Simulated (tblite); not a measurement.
## SnSe$_{2}$: one setting at a time in tblite

Simulated with tblite 0.8.0. This is a test of settings. The cell was built from a prototype and was relaxed with r2SCAN+rVV10 in plane waves (unnamed code). Not every such cell is a known phase. All runs are without spin polarisation.

The symmetry is P-3m1 (No. 164, trigonal); conventional cell a = 3.825 Å, c = 6.227 Å, 26.30 Å³ an atom. Sn has 6 Se at 2.71 Å; Se has 3 Sn at 2.71 Å.

The base run uses GFN2-xTB on a cluster of 54 atoms.

```python
import json
from ase import Atoms
from ase.build import make_supercell
from ase.units import Bohr, GPa, Hartree
from tblite.interface import Calculator

atoms = Atoms(['Sn', 'Se', 'Se'],
              cell=[[3.82514933, 0.0, 0.0], [-1.91257467, 3.31267649, 0.0], [0.0, 0.0, 6.22707905]],
              scaled_positions=[[0.0, 0.0, 0.0], [0.333333333, 0.666666667, 0.253078224], [0.666666667, 0.333333333, 0.746921776]],
              pbc=True)
cluster = make_supercell(atoms, [[3, 0, 0], [0, 3, 0], [0, 0, 2]])
calc = Calculator('GFN2-xTB', cluster.numbers, cluster.positions / Bohr, lattice=cluster.cell[:] / Bohr, periodic=cluster.pbc)
calc.set('temperature', 0.02 / Hartree)
calc.set('max-iter', 150)
res = calc.singlepoint()
levels = res.get('orbital-energies') * Hartree
nv = round(res.get('orbital-occupations').sum() / 2)
cells = len(cluster) // len(atoms)
out = {'energy_per_cell': res.get('energy') * Hartree / cells, 'homo': levels[nv - 1], 'lumo': levels[nv],
       'stress': (-res.get('virial') * Hartree / cluster.get_volume() / GPa).tolist(), 'charges': res.get('charges')[:len(atoms)].tolist(), 'electrons': 2 * nv / cells}
json.dump(out, open('results.json', 'w'))
for key, value in out.items():
    print(key, value)
```

Command: `python run.py`. It took 9.4 s on 1 thread of Arm Neoverse V1, with other jobs on the host, peak memory 0.12 GiB.

It converged with a gap of 0.18 eV and a pressure of 0.65 GPa (positive in compression). xTB was fitted to molecules, so gaps, charges and pressures of solids can be far off.

Each further run moved one setting: temperature (electronic temperature in eV); accuracy (scale of the thresholds); max-iter (limit on cycles); cluster (size of the cluster in conventional cells). Changes are from the base run, which isn't itself converged in every setting; energies of another Hamiltonian, functional, basis or charge aren't compared, and those at a high electronic temperature are mostly its entropy term.

| setting | how it ended | gap change (eV) | energy change (meV/atom) | pressure change (GPa) | time (s) |
| --- | --- | --- | --- | --- | --- |
| temperature = 0.3 | converged | 0.00 | -138.4 | 1.91 | 10 |
| accuracy = 10.0 | converged | 0.00 | 0.0 | 0.00 | 6.3 |
| temperature = 0.001 | converged | 0.00 | 0.0 | 0.00 | 10 |
| max-iter = 5 (poor on purpose) | not converged | – | – | – | 4.5 |
| cluster = 1x1x1 (poor on purpose) | converged | 1.22 | 3372.2 | 45.63 | 0.97 |

accuracy = 10.0 changes nothing that matters here. temperature = 0.001 changes nothing that matters here. With max-iter = 5 the cycle ended unconverged.

The end of the log, shortened, for max-iter = 5:

```
------------------------------------------------------------
  cycle        total energy    energy error   density error
------------------------------------------------------------
      1     -135.8507280601  -1.3605070E+02   1.5096662E+00
      2      306.6236370815   4.4247437E+02   3.7599693E+00
      3      2273.256093617   1.9666325E+03   9.5198875E+00
      4     -122.9918494495  -2.3962479E+03   1.7925938E+00
      5     -134.4905197163  -1.1498670E+01   1.1348208E+00
------------------------------------------------------------
 total:                                   3.888 sec
tblite.exceptions.TBLiteRuntimeError: SCF not converged in 5 cycles
```

No spin-orbit coupling is included; it can move band edges with weight on the heavy atoms by tenths of an eV.
